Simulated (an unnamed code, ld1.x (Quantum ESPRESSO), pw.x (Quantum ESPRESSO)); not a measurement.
# From atom to crystal: PAW potential for P

* Element: phosphorus
* Generator: ld1.x (Quantum ESPRESSO) 7.5
* Type: PAW
* Functional: PBE
* Relativity: scalar-relativistic
* Frozen core: [Ne]
* Valence charge: 5
* Reference configuration: 3s2 3p3
* Partial waves: 3s (bound): rcut 1.60, rcutus 1.80 bohr; 3s channel at 2.4 Ry: rcut 1.60, rcutus 1.80 bohr; 3p (bound): rcut 1.65, rcutus 2.00 bohr; 3p channel at 0.3 Ry: rcut 1.65, rcutus 2.00 bohr
* Local potential: all-electron potential smoothed inside 1.80 bohr (lloc = -2)
* Core correction: Bessel-smoothed model core inside 1.80 bohr
* Augmentation charge: PSQ, inside the norm-conserving radii

Crystal test: bcc P in pw.x 7.5, no spin, 15³ k-points, Fermi–Dirac smearing 0.01 Ry, cutoffs 40/320 Ry. The reference is all-electron LAPW (unnamed code) with the same functional, mesh and smearing; V0 and B0 come from Birch–Murnaghan fits to the pressures at five volumes. Errors are pseudo minus all-electron; Δ is the rms difference of the E(V) curves that follow from these fits, minima aligned, over ±6 % about the mean V0. Mesh and smearing are coarse, so the numbers serve the comparison and aren't converged zero-temperature values; the lattice is a test structure that the element need not adopt.

```csv
V (Å³/atom),P all-electron (GPa),P pseudo (GPa)
13.593,4.70,18.38
13.950,1.90,14.37
14.308,-0.58,10.79
14.666,-2.78,7.58
15.023,-4.74,4.72
```

All-electron: a0 = 3.052 Å (V0 = 14.22 Å³/atom), B0 = 95.6 GPa.

Pseudopotential: mean pressure error (GPa): +11.47. The pressure does not cross zero within the volumes sampled, so no fit is given. This is a poor potential for the solid.

Task: At the middle volume, how do free energy and pressure move when the wave cutoff is lowered (ecutrho held at 320 Ry)?

Result:

| cutoff (Ry) | shift of F (meV/atom) | shift of P (GPa) |
| --- | --- | --- |
| 18 | +11.1 | -0.51 |
| 24 | +2.4 | -0.02 |
| 32 | +1.4 | -0.01 |

Input at the middle volume:

```
&control
  calculation='scf', prefix='x', pseudo_dir='./', outdir='./tmp', tstress=.true., disk_io='none'
/
&system
  ibrav=0, nat=1, ntyp=1, ecutwfc=40, ecutrho=320, nbnd=9,
  occupations='smearing', smearing='fd', degauss=0.01
/
&electrons
  conv_thr=1e-09, mixing_beta=0.4, electron_maxstep=70
/
ATOMIC_SPECIES
P 1.0 P.UPF
CELL_PARAMETERS angstrom
  -1.52934798 1.52934798 1.52934798
  1.52934798 -1.52934798 1.52934798
  1.52934798 1.52934798 -1.52934798
ATOMIC_POSITIONS crystal
P 0.0000 0.0000 0.0000
K_POINTS automatic
15 15 15 0 0 0
```

```bash
pw.x < P.scf.in > P.scf.out
```

Lines of the output:

```
Message from routine setup:
     using ibrav=0 with symmetry is DISCOURAGED, use correct ibrav instead
     lattice parameter (alat)  =       5.0057  a.u.
     unit-cell volume          =      96.5552 (a.u.)^3
     number of electrons       =         5.00
     number of Kohn-Sham states=            9
     kinetic-energy cutoff     =      40.0000  Ry
     charge density cutoff     =     320.0000  Ry
     scf convergence threshold =      1.0E-09
     Exchange-correlation= SLA  PW   PBX  PBC
     number of k points=   120  Fermi-Dirac smearing, width (Ry)=  0.0100
     iteration #  1     ecut=    40.00 Ry     beta= 0.40
     total energy              =     -55.45977189 Ry
     estimated scf accuracy    <       0.00163458 Ry
     iteration #  2     ecut=    40.00 Ry     beta= 0.40
     total energy              =     -55.45975974 Ry
     estimated scf accuracy    <       0.00051422 Ry
     iteration #  3     ecut=    40.00 Ry     beta= 0.40
     total energy              =     -55.45978454 Ry
     estimated scf accuracy    <       0.00000756 Ry
     iteration #  4     ecut=    40.00 Ry     beta= 0.40
     total energy              =     -55.45978490 Ry
     estimated scf accuracy    <          7.1E-09 Ry
     iteration #  5     ecut=    40.00 Ry     beta= 0.40
     the Fermi energy is    11.4073 ev
!    total energy              =     -55.45978490 Ry
     estimated scf accuracy    <          1.2E-10 Ry
     smearing contrib. (-TS)   =      -0.00215371 Ry
     The total energy is F=E-TS. E is the sum of the following terms:
     one-electron contribution =       6.43310247 Ry
     hartree contribution      =       0.21538182 Ry
     xc contribution           =      -3.64972747 Ry
     ewald contribution        =     -15.74036315 Ry
     one-center paw contrib.   =     -42.71602485 Ry
     convergence has been achieved in   5 iterations
          total   stress  (Ry/bohr**3)                   (kbar)     P=      107.85
     Message from routine punch:
     Nothing written, as per user request (disk_io='none')
```

The run at the middle volume (120 k-points, 5 iterations) took about 4.3 s on one core of a shared host (Neoverse-V2, 96 threads, 742 GiB, load 47).
